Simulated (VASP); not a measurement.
# Settings for Mg: self-consistent run

Mg, P1 (no. 1), 36 atoms in the cell. PBE; PAW potentials Mg (PBE set). VASP 6.6.1.

Wanted: energy within 2 meV/atom; forces within 0.01 eV/Å.

What the run is for: forces in a large cell; Cell repeated: 3 × 3 × 4.

Caution: the series after EDIFF ran at its loose choice, so their scatter is partly unfinished convergence.

POSCAR:
```
Mg
1.0
   -5.5079748900      5.5079748900      5.0382120600
    5.5079748900     -5.5079748900      5.0382120600
    7.3439665200      7.3439665200     -6.7176160800
Mg
36
Direct
   -0.0020020000     -0.0011180000     -0.0023400000
   -0.0009940000      0.0015570000      0.2503310000
   -0.0030440000      0.0017890000      0.5069730000
    0.0010270000      0.0017270000      0.7507790000
    0.0011380000      0.3340610000     -0.0011350000
    0.0022040000      0.3335120000      0.2503450000
   -0.0026150000      0.3310970000      0.4984830000
    0.0032740000      0.3300620000      0.7493190000
    0.0060140000      0.6644870000      0.0008600000
    0.0050500000      0.6722430000      0.2510170000
    0.0036660000      0.6719630000      0.4971710000
   -0.0004300000      0.6628680000      0.7514120000
    0.3290860000     -0.0031580000     -0.0008550000
    0.3352090000      0.0039390000      0.2464750000
    0.3301880000     -0.0048470000      0.5013580000
[... 8 lines left out ...]
    0.3338810000      0.6695050000      0.7516480000
    0.6612500000     -0.0010220000     -0.0046650000
    0.6661390000     -0.0029410000      0.2512220000
    0.6632230000      0.0027330000      0.5015080000
    0.6693900000     -0.0045730000      0.7488820000
    0.6682840000      0.3339140000     -0.0002840000
    0.6697970000      0.3381700000      0.2512530000
    0.6654580000      0.3327400000      0.4994730000
    0.6675700000      0.3368890000      0.7510500000
    0.6719000000      0.6707990000      0.0043760000
    0.6697960000      0.6678090000      0.2504000000
    0.6708910000      0.6673620000      0.5032580000
    0.6643300000      0.6657870000      0.7475550000
```

The series start from Plane-wave cutoff (eV): 230; Projection operators (LREAL): Auto, ROPT -0.00025; Electronic threshold (eV): 1e-5; Parallel layout: defaults; Bands a block (NSIM): NSIM=4; Data layout and linear algebra: defaults. Each series keeps the choices made before it, and each single choice may use up half of a tolerance.

## Plane-wave cutoff (eV)

| Plane-wave cutoff (eV) | Energy less reference (meV/atom) | Forces, largest deviation (eV/Å) | SCF iterations |
|---|---|---|---|
| 180 | 2.8 | 0.001 | 11 |
| 200 | 2.1 | 0.001 | 11 |
| 230 | 1.2 | 0.001 | 11 |
| 260 | 0.7 | 0.001 | 11 |
| 320 (reference) | 0.0 | 0.000 | 11 |

Chosen: 260, the loosest value from which every tighter one stays within half of the tolerance.

## Projection operators (LREAL)

| Projection operators (LREAL) | Energy less reference (meV/atom) | Forces, largest deviation (eV/Å) | SCF iterations |
|---|---|---|---|
| Auto, ROPT -0.005 | 3.7 | 0.004 | 11 |
| Auto, ROPT -0.002 | 3.7 | 0.004 | 11 |
| Auto, ROPT -0.001 | -0.4 | 0.005 | 11 |
| Auto, ROPT -0.0005 | -0.8 | 0.003 | 11 |
| Auto, ROPT -0.00025 | -0.1 | 0.001 | 11 |
| Auto, ROPT -0.0001 | -0.1 | 0.000 | 11 |
| False (reference) | 0.0 | 0.000 | 11 |

Chosen: Auto, ROPT -0.001.

## Electronic threshold (eV)

| Electronic threshold (eV) | Energy less reference (meV/atom) | Forces, largest deviation (eV/Å) | SCF iterations | Time (s) |
|---|---|---|---|---|
| 0.001 | 0.0 | 0.000 | 9 | 40 |
| 0.0001 | 0.0 | 0.000 | 10 | 43 |
| 1e-5 | 0.0 | 0.000 | 11 | 51 |
| 1e-6 | 0.0 | 0.000 | 12 | 49 |
| 1e-7 (reference) | 0.0 | 0.000 | 14 | 56 |

Chosen: 0.001.

## Parallel layout

| Parallel layout | Energy less reference (meV/atom) | Forces, largest deviation (eV/Å) | SCF iterations | Time (s) |
|---|---|---|---|---|
| defaults | 0.0 | 0.000 | 9 | 40 |
| NCORE=2 | 0.0 | 0.000 | 9 | 32 |
| NCORE=4 | 0.0 | 0.000 | 9 | 30 |
| NCORE=8 | 0.0 | 0.000 | 9 | 31 |
| KPAR=2 | 0.0 | 0.000 | 9 | 35 |
| KPAR=2 NCORE=2 | 0.0 | 0.000 | 9 | 33 |
| KPAR=4 | 0.0 | 0.000 | 9 | 40 |
| KPAR=4 NCORE=2 | 0.0 | 0.000 | 9 | 35 |
| KPAR=8 | 0.0 | 0.000 | 9 | 50 |
| NPAR=2 | 0.0 | 0.000 | 9 | 32 |

Chosen: defaults; no other choice that stays within half of the tolerance saves 30 % of the time.

## Bands a block (NSIM)

| Bands a block (NSIM) | Energy less reference (meV/atom) | Forces, largest deviation (eV/Å) | SCF iterations | Time (s) |
|---|---|---|---|---|
| NSIM=4 | 0.0 | 0.000 | 9 | 40 |
| NSIM=1 | 0.0 | 0.000 | 9 | 37 |
| NSIM=2 | 0.0 | 0.000 | 9 | 34 |
| NSIM=8 | 0.0 | 0.000 | 9 | 32 |
| NSIM=16 | 0.0 | 0.000 | 9 | 34 |

Chosen: NSIM=4.

## Data layout and linear algebra

| Data layout and linear algebra | Energy less reference (meV/atom) | Forces, largest deviation (eV/Å) | SCF iterations | Time (s) |
|---|---|---|---|---|
| defaults | 0.0 | 0.000 | 9 | 40 |
| LPLANE=False | 0.0 | 0.000 | 9 | 31 |
| LSCALAPACK=False | 0.0 | 0.000 | 9 | 31 |
| LSCALU=True | 0.0 | 0.000 | 9 | 30 |

Chosen: defaults.

## All choices together

| Input | Energy less reference (meV/atom) | Forces, largest deviation (eV/Å) | Time (s) |
|---|---|---|---|
| the program's defaults (naive) | 2.3 | 0.003 | 24 |
| chosen settings | 0.3 | 0.005 | 40 |
| reference settings throughout | 0.0 | 0.000 | 61 |

The tolerance is met.

## The input

INCAR:
```
SYSTEM = Mg
GGA = PE
ISMEAR = 1
SIGMA = 0.1
LWAVE = .False.
LCHARG = .False.
ISIF = 2
ISYM = 0
PREC = Accurate
LASPH = .True.
LREAL = Auto
ALGO = Normal
EDIFF = 0.001
NELM = 120
GGA_COMPAT = .False.
ENCUT = 260
ROPT = -0.001
NSIM = 4
```

KPOINTS:
```
k-points
0
Gamma
  3 3 2
```

Commands:
```
cat potpaw_PBE.64/Mg/POTCAR > POTCAR
mpirun -np 8 vasp_std > vasp.out
```

Limits: Only the k mesh 3 × 3 × 2 was run, so its error is untested.

The chosen input took VASP 6.6.1 40 s on 8 cores (Intel Xeon Platinum 8488C (Sapphire Rapids)), a shared host.

## An input that fails: Gamma-only program on a mesh of k points

VASP's message: You are using the Gamma-point-only version with more than one k-point or some other non-Gamma k-point.

k mesh: 3 × 3 × 2 becomes 2 × 2 × 2.

Changes against the starting input:
```
- NELM = 120
+ NELM = 52
- vasp_std
+ vasp_gam
(KPOINTS)
-k-points
+Automatic mesh
-  3 3 2
+  2 2 2
+  0 0 0
```
